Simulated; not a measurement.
Computed with DFT PBE, scalar-relativistic, plane waves, PAW. Settings: cutoff 420 eV, Γ-centred meshes spaced at most about 0.3 Å⁻¹ (2π included), Gaussian smearing. No spin polarisation.

These are static total energies at zero pressure.

Two forms of Mg2CdO3 were relaxed alike.

A.

Space group C2/c (No. 15). a = 5.481 Å, b = 9.464 Å, c = 5.434 Å, α = 90.00°, β = 109.66°, γ = 90.00°
```tsv
atom	site	symmetry	x	y	z
Mg	4e	2	0.5000	0.9136	0.7500
Mg	4e	2	0.5000	0.7512	0.2500
Cd	4e	2	0.5000	0.5789	0.7500
O	8f	1	0.2767	0.0936	0.4920
O	4c	-1	0.2500	0.7500	0.5000
```

B.

Space group C2/m (No. 12). a = 5.451 Å, b = 9.423 Å, c = 5.461 Å, α = 90.00°, β = 109.53°, γ = 90.00°
```json
{"atom": "Mg", "site": "2c", "symmetry": "2/m", "x": "0.0000", "y": "0.0000", "z": "0.5000"}
{"atom": "Mg", "site": "4h", "symmetry": "2", "x": "0.5000", "y": "0.1653", "z": "0.5000"}
{"atom": "Mg", "site": "2b", "symmetry": "2/m", "x": "0.5000", "y": "0.0000", "z": "0.0000"}
{"atom": "Cd", "site": "4g", "symmetry": "2", "x": "0.5000", "y": "0.6675", "z": "0.0000"}
{"atom": "O", "site": "8j", "symmetry": "1", "x": "0.2505", "y": "0.8421", "z": "0.7251"}
{"atom": "O", "site": "4i", "symmetry": "m", "x": "0.7242", "y": "0.0000", "z": "0.7384"}
```

Problem. Which placement of the atoms is lower in energy, and by how much?

Solution. B is lower, by 8 meV/atom. The two share one framework of sites and differ in which element sits where. A has Mg and Cd ordered on rock salt sites, space group C2/c (No. 15), 11.1 Å³/atom and a gap of 1.48 eV on its mesh; B has Mg and Cd ordered on rock salt sites, space group C2/m (No. 12), 11.0 Å³/atom and a gap of 1.89 eV. Counting O atoms around Cd and Mg (those within 1.25 times the shortest such distance or 1.15 times the sum of covalent radii, 1.27 where that leaves under three), A and B both have Mg 6, Cd 6. Both come from invented guesses. The lowest form computed isn't among them: it has Mg and Cd ordered on wurtzite sites, space group Cmc2_1 (No. 36), 13.5 Å³/atom and lies 22 meV/atom below the best shown.

Kohn–Sham gaps at this level usually fall short of measured ones. Cells relaxed within their symmetry can be saddle points.
